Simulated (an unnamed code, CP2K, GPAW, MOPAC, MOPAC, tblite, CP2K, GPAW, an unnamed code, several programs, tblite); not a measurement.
# SiS2: cheap methods against density-functional theory

Aim: run SiS2 through methods of unlike cost and see what each gets.

Program: MOPAC, tblite, CP2K, GPAW, the unnamed code (versions at each run). Level of theory: no spin polarisation, static lattice; gaps from single points on the cell relaxed beforehand with r²SCAN+rVV10. These are calculated values, not measurements.

### Step 1. The starting structure

Symmetry: P-3m1, No. 164, trigonal system. Conventional cell: a = 3.281 Å, b = 3.281 Å, c = 5.893 Å, α = 90.00°, β = 90.00°, γ = 120.00°. Around Si (site symmetry -3m) lie 6 S at 2.31 Å. Around S (site symmetry 3m) lie 3 Si at 2.31 Å.

Coordinates:

```xyz
3
Lattice="3.2811 0.0000 0.0000 -1.6406 2.8415 0.0000 0.0000 0.0000 5.8925" Properties=species:S:1:pos:R:3 pbc="T T T"
Si    0.0000    0.0000    0.0000
S     0.0000    1.8944    1.3134
S     1.6406    0.9472    4.5792
```

The structure type (1T (CdI2) bulk) is imposed and need not be the compound's stable one.

### Step 2. PM6 (semi-empirical, MOPAC 23.2.5)

The gap of PM6 and PM7 is a difference of Hartree-Fock-like orbital energies, with no screening; it often comes out too large, and it hangs on the parameters.

The input, run.mop:

```
PM6 1SCF GRADIENTS AUX(PRECISION=6) THREADS=1
crystal as a cluster of 3x3x2 conventional cells

Si 0.000000 1 0.000000 1 0.000000 1
S 0.000000 1 1.894366 1 1.313384 1
S 1.640569 1 0.947183 1 4.579153 1
Si 0.000000 1 0.000000 1 5.892537 1
S 0.000000 1 1.894366 1 7.205921 1
S 1.640569 1 0.947183 1 10.471690 1
Si -1.640569 1 2.841549 1 0.000000 1
S -1.640569 1 4.735914 1 1.313384 1
S 0.000000 1 3.788731 1 4.579153 1
Si -1.640569 1 2.841549 1 5.892537 1
S -1.640569 1 4.735914 1 7.205921 1
S 0.000000 1 3.788731 1 10.471690 1
Si -3.281138 1 5.683097 1 0.000000 1
S -3.281138 1 7.577463 1 1.313384 1
S -1.640569 1 6.630280 1 4.579153 1
Si -3.281138 1 5.683097 1 5.892537 1
S -3.281138 1 7.577463 1 7.205921 1
S -1.640569 1 6.630280 1 10.471690 1
Si 3.281138 1 0.000000 1 0.000000 1
S 3.281138 1 1.894366 1 1.313384 1
S 4.921707 1 0.947183 1 4.579153 1
Si 3.281138 1 0.000000 1 5.892537 1
S 3.281138 1 1.894366 1 7.205921 1
S 4.921707 1 0.947183 1 10.471690 1
Si 1.640569 1 2.841549 1 0.000000 1
S 1.640569 1 4.735914 1 1.313384 1
S 3.281138 1 3.788731 1 4.579153 1
Si 1.640569 1 2.841549 1 5.892537 1
S 1.640569 1 4.735914 1 7.205921 1
S 3.281138 1 3.788731 1 10.471690 1
Si -0.000000 1 5.683097 1 0.000000 1
S -0.000000 1 7.577463 1 1.313384 1
S 1.640569 1 6.630280 1 4.579153 1
Si -0.000000 1 5.683097 1 5.892537 1
S -0.000000 1 7.577463 1 7.205921 1
S 1.640569 1 6.630280 1 10.471690 1
Si 6.562275 1 0.000000 1 0.000000 1
S 6.562275 1 1.894366 1 1.313384 1
S 8.202844 1 0.947183 1 4.579153 1
Si 6.562275 1 0.000000 1 5.892537 1
S 6.562275 1 1.894366 1 7.205921 1
S 8.202844 1 0.947183 1 10.471690 1
Si 4.921707 1 2.841549 1 0.000000 1
S 4.921707 1 4.735914 1 1.313384 1
S 6.562275 1 3.788731 1 4.579153 1
Si 4.921707 1 2.841549 1 5.892537 1
S 4.921707 1 4.735914 1 7.205921 1
S 6.562275 1 3.788731 1 10.471690 1
Si 3.281138 1 5.683097 1 0.000000 1
S 3.281138 1 7.577463 1 1.313384 1
S 4.921707 1 6.630280 1 4.579153 1
Si 3.281138 1 5.683097 1 5.892537 1
S 3.281138 1 7.577463 1 7.205921 1
S 4.921707 1 6.630280 1 10.471690 1
Tv 9.843413 1 0.000000 1 0.000000 1
Tv -4.921707 1 8.524646 1 0.000000 1
Tv 0.000000 1 0.000000 1 11.785074 1
```

The run is started by

```bash
$ mopac run.mop
```

The log of the run, shortened:

```text
[...]
           Empirical Formula: Si18 S36  =    54 atoms
[...]
     SCF FIELD WAS ACHIEVED
[...]
                                                       MOPAC v23.2.5 Linux
          FINAL HEAT OF FORMATION =       -927.62357 KCAL/MOL =   -3881.17703 KJ/MOL
          H.o.F. per unit cell    =        -51.53464 KCAL, for 18 unit cells, unit cell = Si1 S2
          GRADIENT NORM           =        292.83343          =       39.84958 PER ATOM
          IONIZATION POTENTIAL    =          5.687717 EV
          HOMO LUMO ENERGIES (EV) =         -5.688 -0.190
          NO. OF FILLED LEVELS    =        144
          MOLECULAR WEIGHT        =       1659.6990         POINT GROUP:  C1
          VOLUME OF UNIT CELL     =        988.905 CUBIC ANGSTROMS
          DENSITY                 =          2.787 GRAMS/CC
                              A   =          9.843 ANGSTROMS
                              B   =          9.843 ANGSTROMS
                              C   =         11.785 ANGSTROMS
[...]
                             CARTESIAN COORDINATES
   1   Si        0.000000000     0.000000000     0.000000000
   2    S        0.000000000     1.894366000     1.313384000
   3    S        1.640569000     0.947183000     4.579153000
   4   Si        0.000000000     0.000000000     5.892537000
   5    S        0.000000000     1.894366000     7.205921000
   6    S        1.640569000     0.947183000    10.471690000
   7   Si       -1.640569000     2.841549000     0.000000000
   8    S       -1.640569000     4.735914000     1.313384000
   9    S        0.000000000     3.788731000     4.579153000
  10   Si       -1.640569000     2.841549000     5.892537000
  11    S       -1.640569000     4.735914000     7.205921000
  12    S        0.000000000     3.788731000    10.471690000
  13   Si       -3.281138000     5.683097000     0.000000000
[...]
              NET ATOMIC CHARGES AND DIPOLE CONTRIBUTIONS
  ATOM NO.   TYPE          CHARGE      No. of ELECS.   s-Pop       p-Pop       d-Pop
    1         Si           0.754659        3.2453     1.09479     1.54532     0.60523
    2          S          -0.377657        6.3777     1.89380     4.38823     0.09563
    3          S          -0.377662        6.3777     1.89381     4.38821     0.09564
    4         Si           0.754661        3.2453     1.09479     1.54532     0.60523
    5          S          -0.377666        6.3777     1.89380     4.38823     0.09563
    6          S          -0.377671        6.3777     1.89381     4.38821     0.09564
    7         Si           0.753669        3.2463     1.09479     1.54671     0.60483
    8          S          -0.375793        6.3758     1.89375     4.38644     0.09561
    9          S          -0.376421        6.3764     1.89376     4.38705     0.09561
   10         Si           0.753672        3.2463     1.09479     1.54670     0.60483
   11          S          -0.375802        6.3758     1.89375     4.38644     0.09561
   12          S          -0.376430        6.3764     1.89376     4.38705     0.09561
[...]
 * JOB ENDED NORMALLY *
[...]
```

Gap 5.50 eV. The 54 atoms of the cluster fold only a few k-points onto the zone centre, so gap and energy may not be converged in the cluster's size.

### Step 3. GFN1-xTB (tight binding, tblite 0.8.0)

The input, run.py:

```python
import json
from ase import Atoms
from ase.build import make_supercell
from ase.units import Bohr, GPa, Hartree
from tblite.interface import Calculator

atoms = Atoms(['Si', 'S', 'S'],
              cell=[[3.28113772, 0.0, 0.0], [-1.64056886, 2.84154862, 0.0], [0.0, 0.0, 5.89253711]],
              scaled_positions=[[0.0, 0.0, 0.0], [0.333333333, 0.666666667, 0.222889385], [0.666666667, 0.333333333, 0.777110615]],
              pbc=True)
cluster = make_supercell(atoms, [[3, 0, 0], [0, 3, 0], [0, 0, 2]])
calc = Calculator('GFN1-xTB', cluster.numbers, cluster.positions / Bohr, lattice=cluster.cell[:] / Bohr, periodic=cluster.pbc)
calc.set('temperature', 0.02 / Hartree)
calc.set('max-iter', 150)
res = calc.singlepoint()
levels = res.get('orbital-energies') * Hartree
nv = round(res.get('orbital-occupations').sum() / 2)
cells = len(cluster) // len(atoms)
out = {'energy_per_cell': res.get('energy') * Hartree / cells, 'homo': levels[nv - 1], 'lumo': levels[nv],
       'stress': (-res.get('virial') * Hartree / cluster.get_volume() / GPa).tolist(), 'charges': res.get('charges')[:len(atoms)].tolist(), 'electrons': 2 * nv / cells}
json.dump(out, open('results.json', 'w'))
for key, value in out.items():
    print(key, value)
```

The run is started by

```bash
$ python run.py
```

The log of the run:

```text
------------------------------------------------------------
  cycle        total energy    energy error   density error
------------------------------------------------------------
      1     -166.9889097407  -1.6694411E+02   5.9583572E-01
      2     -167.5340143095  -5.4510457E-01   3.9072272E-01
      3     -168.8221532253  -1.2881389E+00   2.6366900E-01
      4     -169.5199892356  -6.9783601E-01   2.8323136E-02
      5     -169.5328860806  -1.2896845E-02   2.5860941E-03
      6     -169.5329847688  -9.8688200E-05   1.7621576E-04
      7     -169.5329860329  -1.2641801E-06   1.0363557E-04
      8     -169.5329859334   9.9506991E-08   1.2844949E-04
      9     -169.5329862873  -3.5382499E-07   2.0419345E-06
------------------------------------------------------------

energy_per_cell -256.2904185403455
homo -12.960465360879743
lumo -8.166370236886552
stress [[3.42962042793556, -0.00042135912726189867, -3.2372185160984497e-06], [-0.0004213591272615743, 3.429133839827524, -4.314851200473843e-06], [-3.2372185163003206e-06, -4.314851200734226e-06, -4.64077898107077]]
charges [0.20417625024454544, -0.102094787185765, -0.10209862726578633]
electrons 16.0
```

Gap 4.79 eV; pressure 0.7 GPa. The 54 atoms of the cluster fold only a few k-points onto the zone centre, so gap and energy may not be converged in the cluster's size.

Further single points at scaled volumes (the reference cell, shape and fractional coordinates held; logs not shown):

| volume (Å³/atom) | energy (meV/atom, from the lowest) |
| --- | --- |
| 16.12 | 133.1 |
| 17.21 | 32.5 |
| 18.31 | 0.0 |
| 19.41 | 17.4 |
| 20.51 | 71.9 |

A third-order Birch-Murnaghan fit gives V₀ = 18.43 Å³ an atom and B₀ = 118 GPa, with shape and fractional coordinates held. In a layered crystal such scaling stretches the stiff bonds within the layers too, so it hides the weak binding between them.

### Step 4. GFN2-xTB (tight binding, tblite 0.8.0)

The input, run.py:

```python
import json
from ase import Atoms
from ase.build import make_supercell
from ase.units import Bohr, GPa, Hartree
from tblite.interface import Calculator

atoms = Atoms(['Si', 'S', 'S'],
              cell=[[3.28113772, 0.0, 0.0], [-1.64056886, 2.84154862, 0.0], [0.0, 0.0, 5.89253711]],
              scaled_positions=[[0.0, 0.0, 0.0], [0.333333333, 0.666666667, 0.222889385], [0.666666667, 0.333333333, 0.777110615]],
              pbc=True)
cluster = make_supercell(atoms, [[3, 0, 0], [0, 3, 0], [0, 0, 2]])
calc = Calculator('GFN2-xTB', cluster.numbers, cluster.positions / Bohr, lattice=cluster.cell[:] / Bohr, periodic=cluster.pbc)
calc.set('temperature', 0.02 / Hartree)
calc.set('max-iter', 150)
res = calc.singlepoint()
levels = res.get('orbital-energies') * Hartree
nv = round(res.get('orbital-occupations').sum() / 2)
cells = len(cluster) // len(atoms)
out = {'energy_per_cell': res.get('energy') * Hartree / cells, 'homo': levels[nv - 1], 'lumo': levels[nv],
       'stress': (-res.get('virial') * Hartree / cluster.get_volume() / GPa).tolist(), 'charges': res.get('charges')[:len(atoms)].tolist(), 'electrons': 2 * nv / cells}
json.dump(out, open('results.json', 'w'))
for key, value in out.items():
    print(key, value)
```

The run is started by

```bash
$ python run.py
```

The log of the run:

```text
------------------------------------------------------------
  cycle        total energy    energy error   density error
------------------------------------------------------------
      1     -139.6163565876  -1.4003359E+02   4.6058920E-01
      2     -140.3720623225  -7.5570573E-01   5.3118474E-01
      3     -149.4955435810  -9.1234813E+00   2.5672015E-01
      4     -147.1359514690   2.3595921E+00   2.5559319E-01
      5     -147.4782536002  -3.4230213E-01   2.3762268E-01
      6     -149.5914430452  -2.1131894E+00   1.8139214E-02
      7     -149.6028799275  -1.1436882E-02   8.0882748E-03
      8     -149.6022295696   6.5035790E-04   5.5649756E-03
      9     -149.6025641884  -3.3461886E-04   4.6272815E-03
     10     -149.6032795898  -7.1540138E-04   1.4707751E-03
     11     -149.6033378440  -5.8254210E-05   9.2453465E-04
     12     -149.6033569916  -1.9147584E-05   6.6710862E-04
     13     -149.6033732213  -1.6229735E-05   3.0102094E-04
     14     -149.6033766132  -3.3918408E-06   1.2596049E-04
     15     -149.6033772620  -6.4886262E-07   3.5384946E-05
     16     -149.6033773138  -5.1803909E-08   7.8933487E-07
------------------------------------------------------------

energy_per_cell -226.16195836863946
homo -11.019438261537447
lumo -7.859731097149904
stress [[0.9444991822702224, -3.7054206848222384e-06, -1.1358524311470973e-05], [-3.705420684303875e-06, 0.9444949863493927, -1.8978363596415177e-05], [-1.1358524311541993e-05, -1.8978363596181e-05, -3.415632931245787]]
charges [0.634377838153367, -0.3172185299400606, -0.31720602856624275]
electrons 16.0
```

Gap 3.16 eV; pressure -0.5 GPa. The 54 atoms of the cluster fold only a few k-points onto the zone centre, so gap and energy may not be converged in the cluster's size.

Further single points at scaled volumes (the reference cell, shape and fractional coordinates held; logs not shown):

| volume (Å³/atom) | energy (meV/atom, from the lowest) |
| --- | --- |
| 16.12 | 63.1 |
| 17.21 | 10.4 |
| 18.31 | 0.0 |
| 19.41 | 17.6 |
| 20.51 | 55.7 |

A third-order Birch-Murnaghan fit gives V₀ = 18.11 Å³ an atom and B₀ = 73 GPa, with shape and fractional coordinates held. In a layered crystal such scaling stretches the stiff bonds within the layers too, so it hides the weak binding between them.

### Step 5. PBE/DZVP (small basis, CP2K 2026.2)

A small atomic basis brings errors of its own in gap and pressure, and the grid adds noise to the pressure.

The input, run.inp:

```
&GLOBAL
 PROJECT run
 RUN_TYPE ENERGY_FORCE
 PRINT_LEVEL LOW
&END GLOBAL
&FORCE_EVAL
 METHOD QS
 STRESS_TENSOR ANALYTICAL
 &DFT
  BASIS_SET_FILE_NAME BASIS_MOLOPT
  POTENTIAL_FILE_NAME GTH_POTENTIALS
  &QS
   EXTRAPOLATION USE_GUESS
  &END QS
  &MGRID
   CUTOFF 350
   REL_CUTOFF 50
  &END MGRID
  &XC
   &XC_FUNCTIONAL PBE
   &END XC_FUNCTIONAL
  &END XC
  &KPOINTS
   SCHEME MONKHORST-PACK 5 5 5
   SYMMETRY F
   FULL_GRID F
  &END KPOINTS
  &SCF
   ADDED_MOS 9
   EPS_SCF 1e-6
   MAX_SCF 80
   &DIAGONALIZATION
   &END DIAGONALIZATION
   &MIXING
    METHOD BROYDEN_MIXING
    ALPHA 0.3
   &END MIXING
   &SMEAR
    METHOD FERMI_DIRAC
    ELECTRONIC_TEMPERATURE [K] 232
   &END SMEAR
   &PRINT
    &ITERATION_INFO
    &END ITERATION_INFO
   &END PRINT
  &END SCF
  &PRINT
   &BAND_STRUCTURE
    FILE_NAME bands.bs
    ADDED_MOS 6
    &KPOINT_SET
     UNITS B_VECTOR
     SPECIAL_POINT 0.00000000 0.00000000 0.00000000
     NPOINTS 0
    &END KPOINT_SET
    &KPOINT_SET
     UNITS B_VECTOR
     SPECIAL_POINT 0.50000000 0.00000000 0.00000000
     NPOINTS 0
    &END KPOINT_SET
    &KPOINT_SET
     UNITS B_VECTOR
     SPECIAL_POINT 0.33333333 0.33333333 0.00000000
     NPOINTS 0
    &END KPOINT_SET
    &KPOINT_SET
     UNITS B_VECTOR
     SPECIAL_POINT 0.00000000 0.00000000 0.50000000
     NPOINTS 0
    &END KPOINT_SET
    &KPOINT_SET
     UNITS B_VECTOR
     SPECIAL_POINT 0.50000000 0.00000000 0.50000000
     NPOINTS 0
    &END KPOINT_SET
    &KPOINT_SET
     UNITS B_VECTOR
     SPECIAL_POINT 0.33333333 0.33333333 0.50000000
     NPOINTS 0
    &END KPOINT_SET
    &KPOINT_SET
     UNITS B_VECTOR
     SPECIAL_POINT 0.00000000 0.14583300 -0.07291700
     NPOINTS 0
    &END KPOINT_SET
    &KPOINT_SET
     UNITS B_VECTOR
     SPECIAL_POINT 0.00000000 0.48437500 0.20572900
     NPOINTS 0
    &END KPOINT_SET
    &KPOINT_SET
     UNITS B_VECTOR
     SPECIAL_POINT 0.25000000 0.00000000 0.00000000
     NPOINTS 0
    &END KPOINT_SET
    &KPOINT_SET
     UNITS B_VECTOR
     SPECIAL_POINT 0.00000000 0.25000000 0.00000000
     NPOINTS 0
    &END KPOINT_SET
    &KPOINT_SET
     UNITS B_VECTOR
     SPECIAL_POINT 0.00000000 0.00000000 0.25000000
     NPOINTS 0
    &END KPOINT_SET
    &KPOINT_SET
     UNITS B_VECTOR
     SPECIAL_POINT 0.25000000 0.25000000 0.00000000
     NPOINTS 0
    &END KPOINT_SET
    &KPOINT_SET
     UNITS B_VECTOR
     SPECIAL_POINT 0.25000000 0.00000000 0.25000000
     NPOINTS 0
    &END KPOINT_SET
    &KPOINT_SET
     UNITS B_VECTOR
     SPECIAL_POINT 0.00000000 0.25000000 0.25000000
     NPOINTS 0
    &END KPOINT_SET
    &KPOINT_SET
     UNITS B_VECTOR
     SPECIAL_POINT 0.25000000 0.25000000 0.25000000
     NPOINTS 0
    &END KPOINT_SET
   &END BAND_STRUCTURE
  &END PRINT
 &END DFT
 &SUBSYS
  &CELL
   A 3.28113772 0.00000000 0.00000000
   B -1.64056886 2.84154862 0.00000000
   C 0.00000000 0.00000000 5.89253711
  &END CELL
  &COORD
   SCALED
   Si 0.00000000 -0.00000000 0.00000000
   S 0.33333333 0.66666667 0.22288939
   S 0.66666667 0.33333333 0.77711061
  &END COORD
  &KIND Si
   BASIS_SET DZVP-MOLOPT-SR-GTH
   POTENTIAL GTH-PBE
  &END KIND
  &KIND S
   BASIS_SET DZVP-MOLOPT-SR-GTH
   POTENTIAL GTH-PBE
  &END KIND
 &END SUBSYS
 &PRINT
  &STRESS_TENSOR
  &END STRESS_TENSOR
  &FORCES
  &END FORCES
 &END PRINT
&END FORCE_EVAL
```

The run is started by

```bash
$ cp2k.psmp -i run.inp
```

The log of the run, shortened:

```text
[...]
 CP2K| version string:                                       CP2K version 2026.2
[...]
                             - Atoms:                                          3
[...]
                             - Spherical basis functions:                     39
[...]
 Number of electrons:                                                         16
[...]
     1 NoMix/Diag. 0.30E+00     1.19752834       -24.6756022996 -2.47E+01
[...]
    12 Broy./Diag. 0.30E+00     0.00000048       -24.4129081650  4.40E-06
  *** SCF run converged in    12 steps ***
[...]
  Overlap energy of the core charge distribution:               0.00000000002642
  Self energy of the core charge distribution:                -58.61709958937729
  Core Hamiltonian energy:                                     13.23644878512695
  Hartree energy:                                              26.79449483205755
  Exchange-correlation energy:                                 -5.82675219287403
  Electronic entropic energy:                                  -0.00000000000000
  Fermi energy:                                                 0.20518529503522
  Total energy:                                               -24.41290816504040
  Total energy (extrapolated to T->0):                        -24.41290816504040
[...]
 ENERGY| Total FORCE_EVAL ( QS ) energy [hartree]            -24.412905903373236
 FORCES| Atomic forces [hartree/bohr]
 FORCES|   Atom     x               y               z               |f|
 FORCES|      1  1.00560397E-15  2.53263709E-08 -5.04528586E-08   5.64527768E-08
 FORCES|      2  2.15438704E-09 -4.74238167E-08  1.84737500E-03   1.84737500E-03
 FORCES|      3 -2.15437741E-09  2.20972920E-08 -1.84732454E-03   1.84732454E-03
 FORCES| Sum     1.06416511E-14 -1.53809111E-13  3.25436726E-13
 FORCES| Total atomic force                                       3.60110469E-13
 STRESS| Analytical stress tensor [bar]
 STRESS|                        x                   y                   z
 STRESS|      x        2.24954473933E+04   5.85613252087E-03   7.89080909792E-03
 STRESS|      y        5.85613252087E-03   2.24968943802E+04  -6.30152640734E-02
 STRESS|      z        7.89080909792E-03  -6.30152640734E-02   2.18838839526E+04
 STRESS| 1/3 Trace                                             2.22920752421E+04
 STRESS| Determinant                                           1.10749457462E+13
[...]
```

Run time: 9.3 s. Hardware: 2 threads of Arm Neoverse N1, shared host; peak memory 0.22 GiB.

Gap 1.40 eV; pressure 2.2 GPa.

Further single points at scaled volumes (the reference cell, shape and fractional coordinates held; logs not shown):

| volume (Å³/atom) | energy (meV/atom, from the lowest) |
| --- | --- |
| 16.12 | 136.8 |
| 17.21 | 39.0 |
| 18.31 | 0.0 |
| 19.41 | 3.9 |
| 20.51 | 39.1 |

A third-order Birch-Murnaghan fit gives V₀ = 18.73 Å³ an atom and B₀ = 94 GPa, with shape and fractional coordinates held. In a layered crystal such scaling stretches the stiff bonds within the layers too, so it hides the weak binding between them.

(Part 1 of 2 ends here.)
